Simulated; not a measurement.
# Charge transition levels of H started in the widest void in spinel ZnGa2O4 (first site at 0.500, 0.710, 0.290 in fractions of the cell)

Supercell of 57 atoms (a = 8.340 Å, b = 8.340 Å, c = 8.340 Å, α = 90.00°, β = 90.00°, γ = 90.00°), the single k point (¼, ¼, ¼) without its symmetry partners, the program with PAW and plane waves, without spin–orbit coupling. Each charge state was relaxed with PBEsol; other functionals are single points on PBEsol atoms; where several starts ran, each row takes the lowest. The valence top and gap of the host come from its small cell on a dense mesh, with the band extrema sought between the mesh points, lined up by the mean potential. Energies hold the monopole and alignment terms (assumed dielectric constant 10.4) and put the Fermi level at the host's valence top.

PBEsol (host gap 2.50 eV):

```
charge  energy less that of q = +1 (eV)  moment (μB)  nearest atoms to the placed atom or the middle of the vacant sites (Å)
    +1                            0.000  0 (no spin)                                        O 1.00, O 1.88, Ga 2.12, Zn 2.18
     0                            3.845          1.0                                        Zn 1.79, Zn 1.79, O 2.21, O 2.21
   −1*                            6.570  0 (no spin)                                        Zn 1.69, Zn 1.69, O 2.28, O 2.29
```

Task: Where do the PBEsol transition levels lie? A level (q/q′) is [E(q′) − E(q)]/(q − q′).

Result: Among the charges computed, from the valence top: (+1/−1) at 3.28 eV (with a starred state), above the gap. The state 0 is never the lowest among those computed.

HSE06 (host gap 4.36 eV):

```csv
charge,energy less that of q = +1 (eV),moment (μB),nearest atoms to the placed atom or the middle of the vacant sites (Å)
+1,0.000,0 (no spin),"O 1.00, O 1.88, Ga 2.12, Zn 2.18"
0,5.231,1.0,"Zn 1.79, Zn 1.79, O 2.21, O 2.21"
−1,9.018,0 (no spin),"Zn 1.69, Zn 1.69, O 2.28, O 2.29"
```

Task: Where do the HSE06 transition levels lie? A level (q/q′) is [E(q′) − E(q)]/(q − q′).

Result: Among the charges computed, from the valence top: (+1/−1) at 4.51 eV, above the gap. The state 0 is never the lowest among those computed.

Task: By HSE06 the formation energies against the elements at the valence top are -2.26 eV (q = +1), 2.96 eV (q = 0), 6.75 eV (q = −1). Which of these states is stable with the Fermi level 2.18 eV above the valence top?

Result: E(q) + q·E_F gives -0.08 eV (q = +1), 2.96 eV (q = 0), 4.57 eV (q = −1), so q = +1 (charges beyond the list could lie lower).

* the charge sits partly or wholly in a band of the host, so this cell can't place a level with this state, and a match or miss with it says little.

A level within a few tenths of an eV of an edge may be shallow, or near the edge only because that functional's gap is too small. A cell of this size at one k point can't place a shallow carrier.

Semilocal functionals tend to spread a hole or an electron that a hybrid traps, and a hybrid on PBEsol atoms lacks the distortion that traps it.

Each state relaxed from few starts and may have missed a lower structure; the structure can change with the charge, also beyond the atoms listed.

By PBEsol the host's top filled band at this k point lies 0.07 eV below the valence top and its lowest empty band 1.17 eV above the conduction edge. A charge in those bands shifts the levels by as much, and the point-charge term doesn't apply to it.

A level outside the gap means that one of its two charge states isn't stable for a Fermi level in the gap, in this cell.

Hydrogen here is amphoteric in its bonding but donor-like across most of the gap. By HSE06 the proton is clearly the lowest of the computed states at mid-gap, at -0.08 eV against 2.96 eV for the neutral state. It forms a hydroxyl-like bond of 1.00 Å, using an oxygen lone pair, with a second oxygen at 1.88 Å probably accepting a hydrogen bond. With added electrons, hydrogen instead sits near zinc, and the shorter Zn–H contacts in the negative state suggest a bridging hydride with a filled H 1s-derived orbital.

These opposite bonding preferences explain why HSE06 disfavours the neutral state: the proton gains from oxygen, the hydride from the cations, while a single electron serves neither well. The (+1/−1) level is too close to the conduction edge to decide whether hydride can compensate electrons in strongly n-type material. Near the valence top, the formation energy of -2.26 eV for the proton suggests that hydrogen would readily compensate acceptors under hydrogen-rich conditions. Whether it would remain bound to those acceptors isn't shown.

Wall time of the runs: PBEsol single point (7 runs, 2 to 56 atoms), 1.5 to 16 s each on 2 to 8 threads, plus one NVIDIA GB300 or H100 GPU for 6 of the runs; PBEsol relaxation (3 runs, 57 atoms), 4.3 to 8.9 s each on one NVIDIA GB200 GPU, with 8 threads; HSE06 single point (10 runs, 2 to 57 atoms), 2.8 s to 9.3 min each on 2 to 8 threads, plus one NVIDIA GB200 or GB300 or H100 GPU for 9 of the runs. They ran on 2 to 8 threads of AMD EPYC 7R13 or Arm Neoverse V2 (where recorded), plus one NVIDIA GB200 or GB300 or H100 GPU for 18 of the runs. Launch command of the longest: `dft run in.yaml --threads 8 --pin off --max-ram 118750MiB --runs-dir r --events-out ev --progress --plain --backend cuda --devices 0,`. Each time covers all that its run computed. Some machines were shared with other jobs. The program was a development build.
